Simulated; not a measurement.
TlRu, a cell with some sites substituted

```xyz
2
Lattice="3.5709 0.0058 -0.0123 0.0058 3.5436 -0.0036 -0.0123 -0.0036 3.4909" Properties=species:S:1:pos:R:3 pbc="T T T"
Ru    1.7686    2.1137    2.0516
Tl    3.2157    3.2691    3.3093
```

Single point with r2SCAN, no spin polarisation. Cutoff 500 eV, PAW datasets, 5×5×5 (shifted by 0, 0.5, 0 steps) k mesh, fermi-dirac filling (width 0.0465 eV).

(1) Is it stable against the elements?

(2) What does the stress say?

(3) Metal or insulator?

(4) How is the charge shared?

(5) Where is the largest force?

Origin: a cell with some sites substituted, so it need not be a known compound. Caveats: many states at the Fermi level without spin polarisation, so a magnetic state may lie lower; the k mesh is coarse if the cell is a metal; atoms or cell far from equilibrium.

Answers

(1) 1.84 eV an atom against the elements' usual phases (free molecules for gases, crystals otherwise, with no correction for O₂ or N₂), so at this geometry it isn't bound against them. Relaxing would lower it.

(2) The pressure is 9.1 GPa (compression positive), so with the atoms held at these fractions the cell would first expand; the forces are large, so a full relaxation may end otherwise. The principal stresses -15.1, -8.4, 50.8 GPa differ, so its shape would change too.

(3) It is a metal, with about 4.3 states/eV a cell as the mean within 0.25 eV of the Fermi level, mostly Ru d (90 %).

(4) Bader charges in e: Tl +0.16, Ru -0.16. In the mean Tl gives up most and Ru takes most.

(5) The largest is on Tl2 (and as large on other atoms): 7.99 eV/Å, components (4.85, 4.34, 4.64). It makes 177° with the line to a nearest neighbour, Ru1 at 2.24 Å, pointing away from it.

The run behind this (2 atoms in its input) needed 22 s of wall time on 2 threads (processor not recorded). The program was a development build.
